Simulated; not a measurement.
The calculation used DFT PBE, scalar-relativistic, plane waves, PAW. Several structures of Sc₂GeTe₄ were relaxed, and the powder pattern of one of them was computed from 10° to 70° in 2θ (λ = 1.5406 Å; lines under 1 % are left out).

Cu Kα1 powder pattern (kinematic, no thermal factors).
```csv
2θ (°),relative intensity
12.61,4
13.58,7
13.90,8
22.24,7
22.90,4
24.54,1
24.62,6
25.38,36
27.35,57
27.59,100
27.92,97
28.00,54
28.68,9
33.49,3
34.58,4
35.07,16
35.39,62
35.91,40
36.11,26
37.72,5
37.92,1
41.54,3
43.24,71
43.40,36
45.53,14
45.80,3
45.90,18
46.53,28
46.64,5
46.79,10
49.63,1
50.22,11
50.30,1
50.95,11
51.39,11
51.69,7
52.06,19
52.12,18
52.45,18
52.45,8
55.82,1
56.43,8
56.64,2
56.97,8
57.55,3
57.69,13
57.88,6
58.10,2
58.45,1
61.64,2
63.70,2
64.05,3
64.72,10
65.60,4
65.72,7
66.02,1
66.06,5
68.61,1
69.00,13
69.53,9
69.72,5
```

Question: Which structure gives it?
A. Space group P2/m (No. 10), monoclinic, a = 7.140 Å, b = 4.151 Å, c = 7.400 Å, β = 107.8°. Around Sc on its first site lie 6 Te at 2.90–2.97 Å; Ge is surrounded by 6 Te at 2.98–3.00 Å; Te on its first site has 3 Sc at 2.97 Å and 2 Ge at 3.00 Å; 2 more sites not described.
B. Space group C2/m (No. 12), monoclinic, a = 15.613 Å, b = 4.166 Å, c = 7.253 Å, β = 116.0°. Sc has 6 Te at 2.89–3.02 Å and 1 Ge at 3.64 Å; around Ge lie 6 Te at 3.01–3.03 Å; Te on its first site is surrounded by 3 Sc at 2.89–2.94 Å and 1 Ge at 3.01 Å; 1 more site not described.
C. Space group R-3m (No. 166), trigonal, a = 4.181 Å, c = 42.451 Å. Around Sc lie 3 Te at 2.85 Å and 3 Te at 3.09 Å; around Ge lie 6 Te at 2.99 Å; Te on its first site has 3 Sc at 2.85 Å; 1 more site not described.

Answer: B. Its strongest line, at 2θ = 27.59°, has d = λ/(2 sin θ) = 3.230 Å and is the (1 1 1) reflection of the conventional C2/m cell with a = 15.613 Å, b = 4.166 Å, c = 7.253 Å, β = 116.0°. The others have their strongest lines at 30.0° (A); 28.7° (C).

The cells needn't be stable.
